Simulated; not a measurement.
This input for zincblende-structured LaAs was spoiled on purpose:

```yaml
crystal:
  lattice:
    - [0.0, 3.4041652813, 3.4041652813]
    - [3.4041652813, 0.0, 3.4041652813]
    - [3.4041652813, 3.4041652813, 0.0]
  atoms:
    - { symbol: La, position: [0.0, 0.0, 0.0] }
    - { symbol: As, position: [0.25, 0.25, 0.25] }
basis:
  ecutwfc: 420
  ecutrho_ratio: 4
kpoints:
  mp_grid: { grid: [10, 10, 10] }
hamiltonian:
  xc: b3-lyp
scf:
  occupations: { method: gaussian, width: 0.05 }
  max_iter: 50
output:
  forces: true
  stress: true
```

Launched as:
```sh
dft run input.yaml --threads 2 --pin off --max-ram 2662MiB --backend cpu --events-out ev --progress --plain --runs-dir out
```

Problem. What is wrong with it?

Solution. An unknown functional. Against the sound input: hamiltonian.xc: "pbe" → "b3-lyp" (the cap on iterations is only a precaution).

What the program printed:

```
Error: YAML parse error: error: line 15 column 7: hamiltonian.xc: unknown variant `b3-lyp`, expected one of `lda`, `lda-pw`, `pw92`, `pbe`, `pbesol`, `rpbe`, `revpbe`, `blyp`, `pbe0`, `revpbe0`, `b3lyp`, `b3lyp5`, `hse06`, `wpbeh`, `hiss`, `lc_wpbe`, `cam_b3lyp`, `hf`, `r2scan`, `r2scanh`, `r2scan0`, `r2scan50`
  --> <input>:15:7
   |
```

The input was refused before any iteration. It ran for 0.03 s on 2 threads of Arm Neoverse V2, with other jobs on the host, peak memory 0.021 GiB. The run before the change (PBE, 420 eV, 10×10×10 mesh) gave:

| run | P (GPa) | gap on the mesh (eV) | cell moment (μB) | largest force component (eV/Å) |
| --- | --- | --- | --- | --- |
| sound | 0.0 | 1.46 | – | 0.000 |

This is a trial structure; measured cells of the compound in the Crystallography Open Database are in space group Fm-3m (rock salt).

Of that run: Semilocal functionals underestimate band gaps, commonly by a third or more.
